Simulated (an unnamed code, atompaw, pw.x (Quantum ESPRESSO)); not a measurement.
**Equation-of-state test of one PAW (atompaw) potential (osmium)**

atompaw 4.2.0.5 input, output lines left out:

```
Os 76
GGA-PBE scalarrelativistic loggrid 2001 logderivrange -9 5 351
6 6 5 4 0 0
6 1 0
5 2 6
0 0 0
c
c
c
c
v
v
c
c
c
v
v
c
c
v
c
2
2.35 2.25 1.90 2.30
n
n
y
0.1
n
custom rrkj gramschmidtortho sinc
3 0.5 ultrasoft
1.60
2.05
1.70
2.35
2.35
2.35
```

Crystal test: bcc Os in pw.x 7.5, no spin, 15³ k-points, Fermi–Dirac smearing 0.01 Ry, cutoffs 60/600 Ry. The reference is all-electron LAPW (unnamed code) with the same functional, mesh and smearing; V0 and B0 come from Birch–Murnaghan fits to the pressures at five volumes. Errors are pseudo minus all-electron; Δ is the rms difference of the E(V) curves that follow from these fits, minima aligned, over ±6 % about the mean V0. Mesh and smearing are coarse, so the numbers serve the comparison and aren't converged zero-temperature values; the lattice is a test structure that the element need not adopt.

All-electron: a0 = 3.093 Å (V0 = 14.79 Å³/atom), B0 = 347.4 GPa.

How far does the potential miss the all-electron equation of state?

mean pressure error (GPa): -1.00; a0 (Å): 3.090; a0 error (%): -0.09; B0 error (%): +0.8; Δ (meV/atom): 3.2.

```json
{"V (Å³/atom)": "14.054", "P all-electron (GPa)": "20.14", "P pseudo (GPa)": "19.04"}
{"V (Å³/atom)": "14.424", "P all-electron (GPa)": "9.33", "P pseudo (GPa)": "8.29"}
{"V (Å³/atom)": "14.794", "P all-electron (GPa)": "-0.02", "P pseudo (GPa)": "-1.01"}
{"V (Å³/atom)": "15.164", "P all-electron (GPa)": "-8.10", "P pseudo (GPa)": "-9.04"}
{"V (Å³/atom)": "15.534", "P all-electron (GPa)": "-15.08", "P pseudo (GPa)": "-15.98"}
```

At the middle volume, how do free energy and pressure move when the wave cutoff is lowered (ecutrho held at 600 Ry)?

```tsv
cutoff (Ry)	shift of F (meV/atom)	shift of P (GPa)
27	+187.9	-11.86
36	+72.2	-1.23
48	+7.8	-0.80
```

The run at the middle volume (120 k-points, 8 iterations) took about 20 s on one core of a shared host (AMD EPYC 7R43 64-Core Processor, 256 threads, 1004 GiB, load 67).
